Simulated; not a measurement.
**Perovskite alloy of BaZrO3 and BaHfO3 (4 of 8 Zr sites exchanged), 40 atoms**

PAW, plane waves. PBEsol relaxation of volume and atoms (shape held) at the single k point (¼, ¼, ¼) without its symmetry partners; single points on the relaxed atoms at the Γ point alone, onto which points of the small cell's zone fold. Arrangement: quasirandom. No spin–orbit coupling unless named.

Relaxed structure:

```xyz
40
Lattice="8.3377 0.0000 0.0000 0.0000 8.3377 0.0000 0.0000 0.0000 8.3377" Properties=species:S:1:pos:R:3 pbc="T T T"
Ba    8.3318    8.3353    8.3349
Ba    8.3345    8.3368    4.1642
Ba    8.3322    4.1737    8.3358
Ba    8.3347    4.1721    4.1671
Ba    4.1716    8.3365    8.3360
Ba    4.1695    8.3355    4.1663
Ba    4.1722    4.1732    8.3349
Ba    4.1689    4.1744    4.1666
Zr    2.0825    2.0864    2.0818
Zr    2.0828    2.0851    6.2509
Zr    2.0810    6.2551    2.0838
Zr    6.2502    2.0864    6.2512
Hf    2.0807    6.2552    6.2522
Hf    6.2515    2.0864    2.0835
Hf    6.2508    6.2551    2.0855
Hf    6.2489    6.2557    6.2524
O     2.0479    2.0867    0.0003
O     2.1136    2.0872    4.1695
O     2.1060    6.2545    8.3312
O     2.0508    6.2581    4.1756
O     6.2825    2.0845    0.0060
O     6.2160    2.0891    4.1609
O     6.2201    6.2586    8.3366
O     6.2751    6.2521    4.1679
O     8.3263    2.0608    2.1182
O     8.3315    2.1227    6.2194
O     8.3252    6.2826    2.0589
O     8.3316    6.2205    6.2812
O     4.1732    2.1116    2.0520
O     4.1660    2.0511    6.2870
O     4.1734    6.2301    2.1136
O     4.1651    6.2931    6.2241
O     2.1056    0.0005    2.0882
O     2.0432    8.3323    6.2554
O     2.0513    4.1728    2.0897
O     2.1157    4.1797    6.2528
O     6.2247    0.0009    2.0858
O     6.2797    8.3317    6.2503
O     6.2761    4.1722    2.0803
O     6.2088    4.1793    6.2559
```

What are the mean bond lengths by pair (pairs within 1.2 times the sum of covalent radii, less contacts 15 % beyond the pair's median; cation–cation pairs of compounds aside; long ionic contacts are cut short by that bound)?

Ba–O 2.948 ± 0.026 Å (standard deviation, 96 bonds); Hf–O 2.081 ± 0.004 Å (standard deviation, 24 bonds); O–Zr 2.089 ± 0.004 Å (standard deviation, 24 bonds).

What gap lies between the top filled and the lowest empty level in the single points?

HSE06 4.76 eV (93 s on 7 threads of Neoverse-V2).
